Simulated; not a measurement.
# Notes on a calculation: ScS in the rocksalt structure

**The experiment.** The Crystallography Open Database holds a cell as deposited of cubic ScS (space group Fm-3m), temperature not stated (1970): a = 5.166 Å, 17.23 Å³/atom.

The computed numbers are results of PBEsol, scalar-relativistic (no spin polarisation) in a plane-wave PAW code at 420 eV, 10×10×10 k-mesh, Gaussian smearing of 0.05 eV; PAW files: the program's generated set soft_2.

The start was a prototype's sites filled with these elements; the Crystallography Open Database holds the compound in this structure.

The first cell, 1 % over the database's volume:

```
Sc S
1.0
     0.00000    2.59158    2.59158
     2.59158    0.00000    2.59158
     2.59158    2.59158    0.00000
Sc S
1 1
Direct
  0.50000 0.50000 0.50000
  0.00000 0.00000 0.00000
```

The steps in volume:

| run | level | k-mesh | kind | V (Å³/atom) | P (GPa) | E − E(final) (meV/atom) | gap on the mesh (eV) |
| --- | --- | --- | --- | --- | --- | --- | --- |
| 1 | PBEsol | 10×10×10 | fixed cell | 17.41 | -2.3 | 2.7 | metal |
| 2 | PBEsol | 10×10×10 | fixed cell | 17.14 | -0.7 | 0.2 | metal |
| 3 | PBEsol | 10×10×10 | fixed cell | 17.04 | 0.0 | 0.0 | metal |

Cell and atoms are those of this level's equilibrium.

The final structure (symmetry read at 0.01 Å). Symmetry: Fm-3m, No. 225, cubic system. Conventional cell: a = 5.146 Å, b = 5.146 Å, c = 5.146 Å, α = 90.00°, β = 90.00°, γ = 90.00°. Sc (site symmetry m-3m) has 6 S at 2.57 Å as nearest neighbours. Around S (site symmetry m-3m) lie 6 Sc at 2.57 Å. (Neighbours are counted to 15 % beyond the shortest distance.)

At the final geometry the gap, band path included, is zero (metallic). The equation of state gives B0 = 110 GPa and B0′ = 4.3. Against the elements' standard states, run alike and uncorrected, the formation energy is -2.01 eV/atom. 

**Why it comes out so.**

The calculation's cell holds 17 valence electrons, an odd number. Without magnetic order each band takes two, so one stays part-filled and the crystal must be a metal. (Only strong correlation, outside this picture, could make a Mott insulator of it.) A formal count (Sc³⁺, S²⁻) leaves 1 electron a formula unit beyond the anions' closed shells. It goes into the bands above the anion p states, which fits the metal found.

**Against experiment.** PBEsol gives 5.146 Å and 17.04 Å³/atom, −1.1 % in volume (−0.4 % in length) from the database's cell. PBEsol was built to cure PBE's overestimate of volumes, and the static lattice lacks thermal expansion.

Spin polarisation wasn't tried.

Cost: 8 of the runs behind this (PBEsol single point; inputs of 2 atoms) needed 0.89 to 2.7 s of wall time each (median 0.94 s), on 4 threads (processor not recorded). Launch command: `dft run input.yaml --threads 4 --pin off --max-ram 4096MiB --backend cpu --events-out ev --progress --plain --runs-dir out`. The program was a development build.
